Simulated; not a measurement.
The polar optical mode of CsI at 0.4 GPa, worked through

Method: DFT PBE+D3(BJ), scalar-relativistic, plane waves, PAW. Plane waves to 420 eV; Γ-centred k mesh 6×6×6; fixed occupations. No spin polarisation. Phonons by linear response, acoustic sum rule imposed.

The cell is fixed (symmetry leaves no force on the atoms) and stands under 0.4 GPa:
```cif
data_structure
_symmetry_space_group_name_H-M 'Fm-3m'
_symmetry_Int_Tables_number 225
_cell_length_a 7.6088
_cell_length_b 7.6088
_cell_length_c 7.6088
_cell_angle_alpha 90.000
_cell_angle_beta 90.000
_cell_angle_gamma 90.000
_cell_volume 440.50
loop_
_atom_site_label
_atom_site_type_symbol
_atom_site_symmetry_multiplicity
_atom_site_Wyckoff_symbol
_atom_site_fract_x
_atom_site_fract_y
_atom_site_fract_z
_atom_site_occupancy
Cs1 Cs 4 a 0.00000 0.00000 0.00000 1
I1 I 4 b 0.50000 0.00000 0.00000 1
```

The cell is the ideal cubic rocksalt prototype; this isn't the usual structure of the compound. Spin–orbit coupling is left out, which matters for heavy elements.

Linear response gives ν_TO = 68.3 cm⁻¹, Born charges ±1.219 e (positive on Cs) and ε∞ = 2.862. The primitive cell holds 110.126 Å³, and the masses are 132.905 and 126.904 amu.

Task: Find ν_LO and the static dielectric constant.

Result: The long-wave field adds a restoring force: ω_LO² − ω_TO² = Z*²e²/(ε_vac ε∞ μV). In these units ν_LO² − ν_TO² = 4.92064×10⁷ Z*²/(μ V ε∞) cm⁻², with μ = m₁m₂/(m₁ + m₂) = 64.918 amu: 3574 cm⁻². So ν_LO = √(68.3² + 3574) = 90.8 cm⁻¹, and the run gives 90.8. Lyddane–Sachs–Teller then gives ε0 = ε∞ (ν_LO/ν_TO)² = 5.05, against 5.05 in the run (it forms both from the same three quantities, so the match checks the arithmetic only). Between ν_TO and ν_LO the dielectric function is negative and an undamped crystal reflects fully: a reststrahlen band from 110.1 to 146.3 μm.

Task: What do the Clausius–Mossotti polarisability and the Szigeti charge come to?

Result: With the Lorentz local field, α = (3V/4π)(ε∞ − 1)/(ε∞ + 2) = 10.07 Å³ for the pair, and e_S = 3Z*/(ε∞ + 2) = 0.75 e. The Born charge includes the electrons' response to the dipole's own local field, and e_S takes that enhancement out. The Lorentz field assumes point-like polarisable ions, a fair picture at this small ε∞.

Task: How strongly does a slow electron couple to the LO mode?

Result: For one isotropic parabolic band, Fröhlich's constant is α_F = (1/ε∞ − 1/ε0) √(m* Ry/ħω_LO), with Ry = 13.606 eV, ħω_LO = 11.3 meV and m* in free-electron masses: α_F = 0.1515 × 34.76 × √m* = 5.27 √m*. The band mass isn't part of this run; for m* = 0.1, 0.3 and 1 it gives 1.67, 2.88, 5.27. In weak coupling the polaron lies α_F ħω_LO below the band edge (32 meV at m* = 0.3) with a mass m*(1 + α_F/6); past α_F of about 5 or 6 that expansion fails. A semilocal functional's ε∞ tends to be too large, which taken alone lowers α_F.

Cost: 1 run of about 0.98 core-minutes, on Intel Xeon Processor @ 2.50GHz (Skylake/Cascade Lake) (shared hosts).